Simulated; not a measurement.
Trial structure of TlAgF₂, not yet relaxed:

```cif
data_structure
_symmetry_space_group_name_H-M 'P-3m1'
_symmetry_Int_Tables_number 164
_cell_length_a 3.2071
_cell_length_b 3.2071
_cell_length_c 4.8327
_cell_angle_alpha 90.000
_cell_angle_beta 90.000
_cell_angle_gamma 120.000
_cell_volume 43.05
loop_
_atom_site_label
_atom_site_type_symbol
_atom_site_symmetry_multiplicity
_atom_site_Wyckoff_symbol
_atom_site_fract_x
_atom_site_fract_y
_atom_site_fract_z
_atom_site_occupancy
Tl1 Tl 1 b 0.00000 0.00000 0.50000 1
Ag1 Ag 1 a 0.00000 0.00000 0.00000 1
F1 F 2 d 0.33333 0.66667 0.27238 1
```

These are results of DFT PBE, scalar-relativistic, plane waves, PAW, not measurements. Settings: cutoff 420 eV, Γ-centred mesh 6×6×4 on the computed 4-atom cell, Gaussian smearing of 0.10 eV; no spin polarisation.

The zero of energy is the elements' standard structures at the same level (F₂ as a molecule); no fitted shifts are applied.

Question: How far from equilibrium is it?

Answer: The pressure is 125.5 GPa (the mean over three directions, positive in compression), the largest force is 3.58 eV/Å, and the energy is +0.75 eV/atom against the elements. The shortest distance is 2.15 Å.

Question: How much does it gain on relaxing, and where does it end?

Answer: Relaxing gains about 2.0 eV/atom in 18 ionic steps and ends at −1.288 eV/atom on the finer mesh. The symmetry stays P-3m1 (No. 164). The volume per atom grows by 77.1 %, from 10.8 to 19.1 Å³. The shortest distance goes from 2.15 Å (Tl–F) to 2.55 Å (Ag–F). Conventional cell: a = 3.771 Å, c = 6.191 Å. Around Tl lie 6 F at 2.81 Å and 2 Ag at 3.10 Å; Ag has 6 F at 2.55 Å and 2 Tl at 3.10 Å; F is surrounded by 3 Ag at 2.55 Å and 3 Tl at 2.81 Å.

The last run used a 9×9×6 mesh (in the run's order of axes) for its 4-atom cell and Gaussian smearing of 0.02 eV. Spin–orbit coupling, which can matter for Tl, is left out. The relaxation can't lower the symmetry of the start. A structure relaxed within its symmetry needn't be a true minimum.

Wall-clock times with 4 atoms in the input, where recorded: PBE single point, 1.1 s; PBE cell relaxation (2 runs), 13 to 23 s each. They ran on one thread of Intel Xeon 6975P-C (Granite Rapids). Launch command: `dft run input.yaml --threads 1 --pin off --max-ram 2048MiB --backend cpu --events-out ev --progress --plain --runs-dir out`. Each time covers all that its run computed. The hosts were shared, so the times are rough. The program was a development build.
